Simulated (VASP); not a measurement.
CdO in VASP 6.6.1, relaxation

INCAR

```
ISIF = 4
NBANDS = 16
NSW = 40
IVDW = 12
LREAL = .FALSE.
LASPH = .TRUE.
EDIFFG = -5E-3
EDIFF = 1E-7
GGA = PE
NELM = 83
LCHARG = .FALSE.
PREC = Accurate
ENCUT = 600
ISYM = 1
LWAVE = .FALSE.
IBRION = 2
SIGMA = 0.02
ISMEAR = -1
```

KPOINTS

```
KPOINTS created by Atomic Simulation Environment
0
Gamma
8 8 8
0 0 0
```

POSCAR

```
Cd O
 1.0000000000000000
     0.0000000000000000    2.2430057957999998    2.2430057957999998
     2.2430057957999998    0.0000000000000000    2.2430057957999998
     2.2430057957999998    2.2430057957999998    0.0000000000000000
 Cd  O
   1   1
Cartesian
  0.0000000000000000  0.0000000000000000  0.0000000000000000
  1.1215028978999999  1.1215028978999999  1.1215028978999999
```

The recommended PBE PAW datasets give the neutral cell 18 valence electrons.

Command

```
mpirun -np 1 vasp_std
```

OSZICAR

```
N       E                     dE             d eps       ncg     rms          rms(c)
DAV:   1     0.132555295501E+03    0.13256E+03   -0.11430E+04   952   0.133E+03
DAV:   2    -0.378664645242E+01   -0.13634E+03   -0.12677E+03  1056   0.323E+02
DAV:   3    -0.737912269161E+01   -0.35925E+01   -0.35867E+01  1144   0.571E+01
DAV:   4    -0.738821837918E+01   -0.90957E-02   -0.90956E-02  1096   0.280E+00
DAV:   5    -0.738824781127E+01   -0.29432E-04   -0.29432E-04  1136   0.139E-01    0.248E+01
DAV:   6    -0.515396954006E+01    0.22343E+01   -0.47034E+00  1144   0.374E+01    0.182E+01
DAV:   7    -0.518901861624E+01   -0.35049E-01   -0.81078E-01   976   0.967E+00    0.102E+01
DAV:   8    -0.518102203320E+01    0.79966E-02   -0.75492E-02  1056   0.289E+00    0.574E-01
DAV:   9    -0.517584220087E+01    0.51798E-02   -0.15234E-02  1176   0.208E+00    0.136E-01
DAV:  10    -0.517605199354E+01   -0.20979E-03   -0.14755E-03  1016   0.381E-01    0.556E-02
DAV:  11    -0.517608892904E+01   -0.36936E-04   -0.45757E-05  1144   0.674E-02    0.158E-02
DAV:  12    -0.517609392609E+01   -0.49971E-05   -0.18468E-05  1016   0.443E-02    0.942E-03
DAV:  13    -0.517609244100E+01    0.14851E-05   -0.28356E-06  1144   0.244E-02    0.410E-03
DAV:  14    -0.517609221120E+01    0.22981E-06   -0.46906E-07  1048   0.718E-03    0.565E-04
DAV:  15    -0.517609217532E+01    0.35877E-07   -0.10814E-08   560   0.202E-03
   1 F= -.58565008E+01 E0= -.58564249E+01  d E =-.585650E+01
```

Standard output (part)

```
POSCAR found type information on POSCAR CdO
 POSCAR found :  2 types and       2 ions
 LDA part: xc-table for (Slater+PW92), standard interpolation
 POSCAR, INCAR and KPOINTS ok, starting setup
 WAVECAR not read
 entering main loop
 curvature:   0.00 expect dE= 0.000E+00 dE for cont linesearch  0.000E+00
 search vector abs. value=  0.100E-09
 reached required accuracy - stopping structural energy minimisation
```

From OUTCAR

```
k-points           NKPTS =     29   k-points in BZ     NKDIM =     29   number of bands    NBANDS=     16

   NELECT =      18.0000    total number of electrons

   dimension x,y,z NGX =    28 NGY =   28 NGZ =   28
   dimension x,y,z NGXF=    56 NGYF=   56 NGZF=   56

  energy-cutoff  :      600.00
  volume of cell :       22.57
      direct lattice vectors                 reciprocal lattice vectors
     0.000000000  2.243005796  2.243005796    -0.222915162  0.222915162  0.222915162
     2.243005796  0.000000000  2.243005796     0.222915162 -0.222915162  0.222915162
     2.243005796  2.243005796  0.000000000     0.222915162  0.222915162 -0.222915162

 k-points in reciprocal lattice and weights: KPOINTS created by Atomic Simulation Env
   0.00000000  0.00000000  0.00000000       0.002
   0.12500000  0.00000000  0.00000000       0.016
   0.25000000  0.00000000  0.00000000       0.016
   0.37500000  0.00000000  0.00000000       0.016
   0.50000000  0.00000000  0.00000000       0.008
   0.12500000  0.12500000  0.00000000       0.012
   0.25000000  0.12500000  0.00000000       0.047
   0.37500000  0.12500000  0.00000000       0.047
   ...

 E-fermi :   4.2545

 k-point     1 :       0.0000    0.0000    0.0000
  band No.  band energies     occupation
      1     -15.8991      2.00000
      2      -5.3030      2.00000
      3      -5.3030      2.00000
      4      -5.3030      2.00000
      5      -2.9679      2.00000
      6      -2.9679      2.00000
      7       3.5061      2.00000
      8       4.2405      1.33592
      9       4.2405      1.33592
     10       4.2405      1.33592
     11      18.3842      0.00000
     12      18.3842      0.00000
     13      18.3842      0.00000
     14      23.5796      0.00000
     15      24.6029      0.00000
     16      24.6029      0.00000

 k-point     2 :       0.1250    0.0000    0.0000
  band No.  band energies     occupation
      1     -15.8058      2.00000
      2      -5.2913      2.00000
      3      -5.2088      2.00000
      4      -5.2088      2.00000
      5      -2.9872      2.00000
      6      -2.9872      2.00000
      7       2.9085      2.00000
      8       4.0879      1.99952
      9       4.0879      1.99952
     10       4.8751      0.00000
     11      16.6598      0.00000
     12      18.5568      0.00000
     13      18.5568      0.00000
     14      22.8283      0.00000
     15      23.9511      0.00000
     16      23.9511      0.00000

 k-point     3 :       0.2500    0.0000    0.0000
  band No.  band energies     occupation
      1     -15.5876      2.00000
      2      -5.0626      2.00000
      3      -5.0091      2.00000
      4      -5.0091      2.00000
      5      -2.9680      2.00000
      6      -2.9680      2.00000
      7       1.4250      2.00000
      8       3.6789      2.00000
      9       3.6789      2.00000
     10       6.3770      0.00000
     11      14.0861      0.00000
     12      18.6485      0.00000
     13      18.6485      0.00000
     14      22.0977      0.00000
     15      23.8251      0.00000
     16      23.8251      0.00000

 ...

  Total      13.70989    13.70989    13.70989     0.00000     0.00000    -0.00000
  in kB     973.24777   973.24777   973.24777     0.00000     0.00000    -0.00000
  external pressure =      973.25 kB  Pullay stress =        0.00 kB

 POSITION                                       TOTAL-FORCE (eV/Angst)
 -----------------------------------------------------------------------------------
      0.00000      0.00000      0.00000         0.000000      0.000000      0.000000
      1.12150      1.12150      1.12150        -0.000000      0.000000     -0.000000
 -----------------------------------------------------------------------------------
    total drift:                               -0.000000     -0.000000     -0.000000

  FREE ENERGIE OF THE ION-ELECTRON SYSTEM (eV)
  ---------------------------------------------------
  free  energy   TOTEN  =        -5.8565007678 eV

  energy  without entropy=       -5.8563489572  energy(sigma->0) =       -5.85642486
```

It converged. Results: relaxed cell vector lengths 3.172, 3.172, 3.172 Å; relaxed cell volume 22.57 Å³.

On sound settings the PBE relaxation ends at 34.17 Å³.

The run took about 14 s on one core of a shared host (Intel Xeon Platinum 8488C) and held 0.16 GiB at most.
